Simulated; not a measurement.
# CaSnO3: the band gap up the ladder of functionals

One table from this session's results is given with a row withheld; the runs are named, their logs left out.

Code: an electronic-structure code. PAW datasets, plane waves. Simulation only: spin-unpolarised, and no claim that this is the phase found in nature.

## The cell

The cell was relaxed beforehand with r2SCAN.

The symmetry is Pm-3m (No. 221, cubic); a = 4.017 Å in the conventional setting, 12.96 Å³ an atom. Around Ca lie 12 O at 2.84 Å; around Sn lie 6 O at 2.01 Å; around O lie 2 Sn at 2.01 Å and 4 Ca at 2.84 Å.

Coordinates:

```
CELL_PARAMETERS angstrom
4.01671 0.00000 0.00000
0.00000 4.01671 0.00000
0.00000 0.00000 4.01671
ATOMIC_POSITIONS crystal
Ca 0.00000 0.00000 0.00000
Sn 0.50000 0.50000 0.50000
O 0.50000 0.50000 0.00000
O 0.50000 0.00000 0.50000
O 0.00000 0.50000 0.50000
```

The first run:

input.yaml reads:

```yaml
crystal:
  lattice:
    - [4.0167067332, 0.0, 0.0]
    - [0.0, 4.0167067332, 0.0]
    - [0.0, 0.0, 4.0167067332]
  atoms:
    - { symbol: Ca, position: [0.0, 0.0, 0.0] }
    - { symbol: Sn, position: [0.5, 0.5, 0.5] }
    - { symbol: O, position: [0.5, 0.5, 0.0] }
    - { symbol: O, position: [0.5, 0.0, 0.5] }
    - { symbol: O, position: [0.0, 0.5, 0.5] }
kpoints:
  mp_grid: { grid: [6, 6, 6] }
  band_path:
    path:
      - [[0.0, 0.0, 0.0], [-3.216501820733e-51, 0.5, -5.627783112432e-69], [0.5, 0.5, -9.589597012308e-35], [0.0, 0.0, 0.0], [0.5, 0.5, 0.5], [-3.216501820733e-51, 0.5, -5.627783112432e-69]]
      - [[0.5, 0.5, 0.5], [0.5, 0.5, -9.589597012308e-35]]
    npoints: 10
hamiltonian:
  xc: pbe
scf:
  occupations: { method: fermi_dirac, width: 0.02 }
  n_extra_bands: 5
output:
  forces: true
  stress: true
  eigenvalues: true
```

On the command line:

```console
$ dft run input.yaml --threads 2 --pin off --max-ram 20275MiB --backend cpu --events-out ev --progress --plain --runs-dir out
```

Steps of the session up to this table: PBE band path; r2SCAN at the same geometry; HSE06; PBE+SOC; PBE0; LDA; DDH-PBE0; LC-ωPBE.

One table of the session follows, with a row left open; its other results are not shown here.

```
   level  gap (eV)
     PBE      1.85
  r2SCAN      2.60
   HSE06      3.54
 PBE+SOC      1.85
    PBE0      4.27
     LDA         ?
DDH-PBE0      4.17
 LC-ωPBE      9.18
```

Estimate the missing values for LDA.

**Answer.** gap (eV): 1.67. In the column «gap (eV)» it is the lowest.

Meshes: PBE 6×6×6, r2SCAN 6×6×6, HSE06 4×4×4, PBE+SOC 6×6×6, PBE0 4×4×4, LDA 6×6×6, DDH-PBE0 4×4×4, LC-ωPBE 4×4×4.

PBE reaches 52 % of the HSE06 value, and r2SCAN 73 %. PBE0 lies 0.73 eV above HSE06, which differs from it by screening the long-range exchange.

Limits of these values: Warnings in the runs' records: stress scf threshold loose, stress exchange threshold loose.

Time and hardware: 8 timed runs behind this (inputs of 5 atoms) needed 1.1 to 47 s of wall time each (median 25 s), on 2 threads of AMD EPYC 7R13 (Zen 3), plus one NVIDIA H100 GPU for 5 of the runs. For example: LDA single point, 1.1 s on 2 threads; PBE band structure, 1.6 s on 2 threads; r2SCAN single point, 2.3 s on 2 threads; PBE0 single point, 36 s on one NVIDIA H100 GPU, with 2 threads; LC-wPBE single point, 37 s on one NVIDIA H100 GPU, with 2 threads; HSE06 single point, 45 s on one NVIDIA H100 GPU, with 2 threads. Each time covers all that its run computed. The hosts were shared with other jobs. The program was a development build.
